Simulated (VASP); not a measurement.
SiS2, 3 atoms in the cell. It takes space group Immm (No. 71, orthorhombic). The conventional cell has a = 3.196 Å, b = 4.182 Å, c = 9.266 Å, α = 90.00°, β = 90.00°, γ = 90.00°. Around Si (site symmetry mmm) lie 10 S at 3.03 to 3.14 Å and 2 Si at 3.20 Å. S (site symmetry mm2) is surrounded by 7 S at 2.98 to 3.20 Å and 5 Si at 3.03 to 3.14 Å. The cell was built by a generator and needn't be a form met in nature. The cell isn't the ideal one: species swapped into the TaPd2 type (Immm, No. 71).

| Property | Result |
| --- | --- |
| Program | VASP 6.6.1 |
| Task | single point |
| Functional | PBE |
| Potentials or basis | VASP PAW PBE potentials, release 64 (Si, S) |
| Cutoff | 520 eV |
| k mesh | 6 × 6 × 6 |
| Occupations | gaussian, width 0.1 eV |
| Spin | no spin polarisation |
| Dipole correction | no |
| Further INCAR settings | ALGO = Normal; EDIFF = 1e-06; NBANDS = 15 |

Potentials or basis: VASP PAW PBE potentials, release 64 (Si, S).

Launch:

```console
$ cat potpaw_PBE.64/Si/POTCAR potpaw_PBE.64/S/POTCAR > POTCAR
$ mpirun -np 1 vasp_std > vasp.out
```

Hardware: 1 thread of Intel(R) Xeon(R) Platinum 8488C (Sapphire Rapids) (shared host).

Problem. Estimate the wall time of this run.

Solution. Wall time 52 s on 1 thread of Intel(R) Xeon(R) Platinum 8488C (Sapphire Rapids) (shared host), peak memory 0.23 GiB. Counts: scf iterations 12, k points 46.
